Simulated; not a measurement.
All numbers below come from DFT PBE, scalar-relativistic, plane waves, PAW. Settings of the last relaxation (7-atom cell): 420 eV, 6×6×6 k points, Gaussian smearing of 0.10 eV, no spin polarisation.

Energies over the elements count from the elements' standard structures at the same level, with no fitted energy shifts. The references include black phosphorus.

Question: Suggest a trial structure for a trigonal metal made of B, Ba, In and P, with a formation energy near −0.44 eV/atom and a density near 3.88 g/cm³, in a cell of 7 atoms.

Answer: Ba3InBP2, space group R32 (No. 155). Around Ba lie 1 B at 3.01 Å, 2 In at 3.42 Å and 4 P at 3.49–3.62 Å; In has 6 Ba at 3.42 Å; B is surrounded by 2 P at 1.78 Å and 3 Ba at 3.01 Å; P has 1 B at 1.78 Å, 6 Ba at 3.49–3.62 Å and 1 P at 3.56 Å.

```
Ba In B P
1.0
     4.20262    2.42638    4.19264
    -4.20262    2.42638    4.19264
     0.00000   -4.85277    4.19264
Ba In B P
3 1 1 2
Direct
  0.14236 0.85764 0.50000
  0.50000 0.14236 0.85764
  0.85764 0.50000 0.14236
  0.00000 0.00000 0.00000
  0.50000 0.50000 0.50000
  0.64157 0.64157 0.64157
  0.35843 0.35843 0.35843
```

* Volume per atom: 36.65 Å³
* Density: 3.88 g/cm³
* Energy over the elements: −0.44 eV/atom
* Gap on the 6×6×6 mesh of the 7-atom cell: 0 eV (a metal)

The structure comes from a generated guess, relaxed at this level; another structure or a mixture of phases may lie lower. The answer needn't be unique; the calculation gave this one.

The reference form of P is held partly by dispersion forces, which this level lacks. A later test with randomly moved atoms came back to the same energy, though modes that don't fit the test's cell weren't probed.

Cost: of two of the runs behind this (PBE cell relaxation; inputs of 7 atoms), the shorter needed 68 s of wall time and the longer 1.9 min, on one thread of Intel Xeon 6975P-C (Granite Rapids). Launch command: `dft run input.yaml --threads 1 --pin off --max-ram 2560MiB --backend cpu --events-out ev --progress --plain --runs-dir out`. The hosts were shared, so the times are rough. The program was a development build.
